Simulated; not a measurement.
This BiSe structure is the end of a relaxation. The cell was found from a structure generator's guess, not taken from experiment.

All numbers below come from DFT PBE, scalar-relativistic, plane waves, PAW. Cutoff 420 eV, Γ-centred mesh, Gaussian smearing, no spin polarisation.

The sheet is periodic along a and b; c holds vacuum.

```
Bi Se
1.0
     4.10020    0.00000    0.00000
     0.00000    4.10020    0.00000
     0.00000    0.00000   23.80000
Bi Se
1 1
Direct
  0.50000 0.50000 0.29412
  0.00000 0.00000 0.29412
```

The zero of energy is the elements' standard structures at the same level; no fitted shifts are applied.

Task: What layer group does it have?

Result: p4/mmm (No. 61). In-plane cell: a = 4.100 Å, b = 4.100 Å, γ = 90.0°, thickness 0.00 Å between the outermost nuclei. Bi at height 0.00 Å has 4 Se at 2.90 Å; Se at height 0.00 Å has 4 Bi at 2.90 Å.

Task: How far does it lie from the elements in energy?

Result: +0.13 eV/atom. It can't be a ground state, since the elements alone are lower.

Task: Is it a metal?

Result: Yes, bands cross the Fermi level on the 14×14×1 mesh.

The last run used a 14×14×1 mesh for its 2-atom cell and Gaussian smearing of 0.10 eV. Spin–orbit coupling, which can matter for Bi, is left out. An odd number of electrons in the primitive cell allows no gap without spin; a larger cell or a magnetic state could open one. The cell is a metal run without spin; a magnetic state may lie lower. The reference form of Se is held partly by dispersion forces, which this level lacks. Symmetry constrained the relaxation, so the result can be a saddle point.

Wall time of the runs with 2 atoms in the input, where recorded: PBE single point, 3.4 s; PBE cell relaxation (2 runs), 14 to 72 s each. They ran on one thread of Arm Neoverse V2. Launch command: `dft run input.yaml --threads 1 --pin off --max-ram 2048MiB --backend cpu --events-out ev --progress --plain --runs-dir out`. Each time covers all that its run computed. The hosts were shared with other jobs. The program was a development build.
